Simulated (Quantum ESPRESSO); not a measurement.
The system is Ni2C, a slab with vacuum.

```
CELL_PARAMETERS angstrom
2.49200 0.00000 0.00000
-1.24600 2.15814 0.00000
0.00000 0.00000 21.22200
ATOMIC_POSITIONS crystal
Ni 0.00000 0.00000 0.30629
Ni 0.33333 0.66667 0.40213
Ni 0.66667 0.33333 0.49797
Ni 0.00000 0.00000 0.59382
C 0.00000 0.00000 0.69371
C 0.33333 0.66667 0.69371
```

The cell was built by a generator and needn't be a form met in nature.

Base run:

| Quantity | Value |
| --- | --- |
| Program | Quantum ESPRESSO 7.5 |
| Functional | PBE |
| Potentials or basis | SSSP 1.3 efficiency PBE |
| Cutoff | 748 eV |
| Density cutoff | 5987 eV |
| k mesh | 10 × 10 × 1 |
| Occupations | cold, width 0.15 eV |
| Spin | collinear spin, ferromagnetic start |
| Starting moments | [1.0, 1.0, 1.0, 1.0, 0.0, 0.0] μB |

Its results: band gap on the k mesh none (metal or under the smearing width); net moment 2.79 μB per cell; site moments Ni +0.79, +0.75, +0.60; C -0.01, +0.02 μB; largest force 0.200 eV/Å.

Problem. The run is repeated on the same cell with these changes: functional from PBE to LDA; potentials or basis from SSSP 1.3 efficiency PBE to PseudoDojo 0.4.1 SR LDA standard; cutoff from 748 eV to 1333 eV; density cutoff from 5987 eV to 5333 eV. What comes out?

Solution. Band gap on the k mesh none (metal or under the smearing width); net moment 2.56 μB per cell; site moments Ni +0.69, +0.73, +0.54; C -0.01, +0.02 μB; largest force 0.740 eV/Å.

Not every run made on this cell is shown here.

Wall time of the runs with 6 atoms in the input: LDA single point, 5.5 min on one thread of Intel Xeon 6975P-C (Granite Rapids); PBE single point, 26 min on one thread of AMD EPYC 7571. Launch command: `OMP_NUM_THREADS=1 pw.x -in pw.in > pw.out`. Each time covers all that its run computed. The hosts were shared with other jobs.
